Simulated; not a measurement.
The calculation used DFT PBE, scalar-relativistic, plane waves, PAW. Settings: cutoff 420 eV, Γ-centred meshes spaced at most about 0.3 Å⁻¹, and about 0.25 Å⁻¹ or finer for metals (2π included), Gaussian smearing. No spin polarisation.

These are static total energies at zero pressure.

Task: Which of these relaxed structures of Sn3GeP is the lowest in energy?
A.

```xyz
10
Lattice="2.1130 -6.5515 0.0000 2.1130 6.5515 0.0000 0.0000 0.0000 9.2938" Properties=species:S:1:pos:R:3 pbc="T T T"
Sn    2.1130    5.2675    6.9703
Sn    2.1130   -5.2675    2.3234
Sn    2.1130    1.8189    8.6195
Sn    2.1130   -1.8189    0.6743
Sn    2.1130    1.8189    5.3212
Sn    2.1130   -1.8189    3.9726
Ge    2.1130    3.0596    2.3234
Ge    2.1130   -3.0596    6.9703
P     0.0000    0.0000    0.0000
P     0.0000    0.0000    4.6469
```

B.

```xyz
5
Lattice="3.1709 -4.3183 0.0000 3.1709 4.3183 0.0000 -0.6740 0.0000 5.3923" Properties=species:S:1:pos:R:3 pbc="T T T"
Sn    3.9818    2.3066    1.9118
Sn    4.4867    0.0000    0.0531
Sn    3.9818   -2.3066    1.9118
Ge    1.5926    0.0000    3.6915
P     0.7938    0.0000    0.1827
```

C.

```xyz
5
Lattice="3.6236 0.0000 0.0000 0.0000 3.6236 0.0000 0.0000 0.0000 9.6524" Properties=species:S:1:pos:R:3 pbc="T T T"
Sn    1.8118    1.8118    7.5739
Sn    1.8118    1.8118    2.0785
Sn    0.0000    0.0000    0.0000
Ge    0.0000    0.0000    4.8262
P     1.8118    1.8118    4.8262
```

Result: A. The next of these, B, lies 15 meV/atom higher. Forms: A Cmcm; B Cm; C P4/mmm. Counting Ge or Sn atoms around P (for each partner element, those within 1.25 times its shortest distance or 1.15 times the sum of covalent radii, where it is the nearest in units of that sum or under 1.3): A has P 6; B has P 4; C has P 6. All come from invented guesses. The lowest form computed isn't among them: it has space group R3m (No. 160), 24.7 Å³/atom and lies 43 meV/atom below the best shown. Even the lowest of the cells shown lies +0.13 eV/atom against the elements.

For metals, differences of a few meV/atom aren't resolved. Cells relaxed within their symmetry can be saddle points. Some candidate types were left out of the draw beforehand, so a known form may be missing.
